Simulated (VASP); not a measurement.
# SnSe: relaxation of the cell

SnSe, Pnma (no. 62), 8 atoms in the cell. PBE; PAW potentials Sn_d, Se (PBE set).

The cell is changed on purpose: volume scaled by 1.03.

What the run is for: cell; Relaxation passes: 3.

## Input

INCAR.step1:
```
SYSTEM = SnSe
GGA = PE
ISMEAR = 0
SIGMA = 0.03
LWAVE = .FALSE.
LCHARG = .FALSE.
NSW = 80
PREC = Accurate
LASPH = .TRUE.
LREAL = .FALSE.
ALGO = Normal
EDIFF = 1E-7
NELM = 120
GGA_COMPAT = .FALSE.
IBRION = 2
ISIF = 3
EDIFFG = -0.002
NELMIN = 4
ENCUT = 620
EFERMI = MIDGAP
KPAR = 8
POTIM = 0.5
```

INCAR.step4, as INCAR.step1 but for:
```
- NSW = 80
- IBRION = 2
- ISIF = 3
- EDIFFG = -0.002
- NELMIN = 4
- POTIM = 0.5
+ ISIF = 2
```

KPOINTS:
```
Automatic mesh
0
Gamma
  3 7 6
  0 0 0
```

POSCAR.step1:
```
SnSe
1.0
   11.5330766609      0.0000000000      0.0000000000
    0.0000000000      4.2314878467      0.0000000000
    0.0000000000      0.0000000000      4.5041612879
Sn Se
4 4
Direct
    0.8770000000      0.7500000000      0.9090000000
    0.6230000000      0.2500000000      0.4090000000
    0.3770000000      0.7500000000      0.5910000000
    0.1230000000      0.2500000000      0.0910000000
    0.6430000000      0.7500000000      0.9840000000
    0.8570000000      0.2500000000      0.4840000000
    0.1430000000      0.7500000000      0.5160000000
    0.3570000000      0.2500000000      0.0160000000
```

Commands (each step's output is kept before the next begins):
```
cat potpaw_PBE.64/Sn_d/POTCAR potpaw_PBE.64/Se/POTCAR > POTCAR
cp INCAR.step1 INCAR
cp POSCAR.step1 POSCAR
mpirun -np 8 vasp_std > vasp.out
cp CONTCAR POSCAR
mpirun -np 8 vasp_std > vasp.out
cp CONTCAR POSCAR
mpirun -np 8 vasp_std > vasp.out
cp CONTCAR POSCAR
cp INCAR.step4 INCAR
mpirun -np 8 vasp_std > vasp.out
```

## Result

- Volume (A^3): 226.428
- Pressure left (GPa): 0.00
- Ionic steps: 46
- SCF steps in all: 380

Ionic steps, some left out (each pass sets up its plane waves anew for its first cell):

| Pass | Energy (eV) | Largest force (eV/A) | Volume (A^3/atom) | Pressure (GPa) | SCF steps |
|---|---|---|---|---|---|
| 1 | -32.83990 | 0.1778 | 27.4766 | 0.84 | 14 |
| 1 | -32.87356 | 0.0996 | 27.9636 | -0.19 | 10 |
| 1 | -32.87760 | 0.0615 | 27.8387 | 0.17 | 9 |
| 1 | -32.88229 | 0.0213 | 28.1873 | -0.03 | 10 |
| 1 | -32.88339 | 0.0250 | 28.1812 | 0.10 | 7 |
| 1 | -32.88388 | 0.0209 | 28.2797 | -0.04 | 7 |
| 1 | -32.88405 | 0.0219 | 28.2868 | -0.04 | 8 |
| 1 | -32.88458 | 0.0282 | 28.3092 | 0.03 | 9 |
| 1 | -32.88518 | 0.0222 | 28.3484 | -0.01 | 9 |
| 1 | -32.88557 | 0.0164 | 28.5247 | -0.16 | 9 |
| 1 | -32.88773 | 0.0066 | 28.2828 | 0.01 | 6 |
| 1 | -32.88783 | 0.0064 | 28.2855 | 0.00 | 6 |
| 1 | -32.88784 | 0.0039 | 28.2790 | 0.02 | 6 |
| 1 | -32.88787 | 0.0014 | 28.2759 | 0.03 | 6 |
| 1 | -32.88791 | 0.0026 | 28.3018 | 0.01 | 7 |
| 1 | -32.88793 | 0.0019 | 28.3035 | -0.00 | 7 |
| 1 | -32.88793 | 0.0016 | 28.3048 | -0.00 | 6 |
| 2 | -32.88829 | 0.0016 | 28.3048 | -0.00 | 14 |
| 2 | -32.88829 | 0.0010 | 28.3035 | 0.00 | 6 |
| 3 | -32.88829 | 0.0010 | 28.3035 | 0.00 | 14 |

The volume after each pass is 28.3048, 28.3035, 28.3035 A^3/atom.

VASP 6.6.1 took 1346 s on 8 cores (Intel Xeon 6975P-C (Granite Rapids)), a shared host.
